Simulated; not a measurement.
# CuI (zincblende): gap against strain (uniaxial along [111], other directions held)

Zincblende CuI, relaxed with r2SCAN in a plane-wave code, then strained (uniaxial along [111], other directions held; changes of length per length, axes as in the cell below) with the atoms relaxed again within the symmetry that is left. The symmetry is F-43m (No. 216, cubic); conventional cell a = 6.024 Å, 27.33 Å³ an atom. Cu has 4 I at 2.61 Å; I has 4 Cu at 2.61 Å. (Simulation; spin polarisation is off.)

```
Cu I
1.0
     0.00000    3.01203    3.01203
     3.01203    0.00000    3.01203
     3.01203    3.01203    0.00000
Cu I
1 1
Direct
  0.00000 0.00000 0.00000
  0.25000 0.25000 0.25000
```

Gaps are the least over each mesh (PBE 8×8×8, r2SCAN 8×8×8, HSE06 6×6×6 when unstrained) and the special points, which keep their unstrained names; stress is the change from the unstrained cell, compression positive.

| strain (%) | gap, PBE (eV) | gap, r2SCAN (eV) | gap, HSE06 (eV) | edges, HSE06 | stress along the strain, r2SCAN (GPa) | energy rise, r2SCAN (meV/atom) |
| --- | --- | --- | --- | --- | --- | --- |
| -1.61 | 1.202 | 1.701 | 2.681 | Γ | +1.23 | 1.6 |
| 0.0 | 1.173 | 1.667 | 2.670 | Γ | 0.00 | 0.0 |
| +2.87 | 1.078 | 1.564 | 2.585 | Γ | -1.99 | 5.1 |
| +3.35 | 1.060 | 1.545 | 2.568 | Γ | -2.33 | 6.9 |

Between zero and the nearest strains the slope of the HSE06 gap against strain is -0.007 eV per percent for negative and -0.030 for positive strain.

No spin-orbit coupling is included; it can move band edges with weight on the heavy atoms by tenths of an eV.

The meshes of the hybrids are coarse, so their gaps aren't converged to the digits shown.

Wall times with 2 atoms in the input: PBE single point (4 runs), 2.1 to 6.9 s each; r2SCAN single point (4 runs), 5.9 to 16 s each; HSE06 single point (4 runs), 45 s to 4.4 min each. They ran on 2 to 4 threads (processor not recorded). Launch command of the longest: `dft run input.yaml --threads 2 --pin off --max-ram 2211MiB --backend cpu --events-out ev --progress --plain --runs-dir out`. This isn't a like-for-like benchmark. The program was a development build.
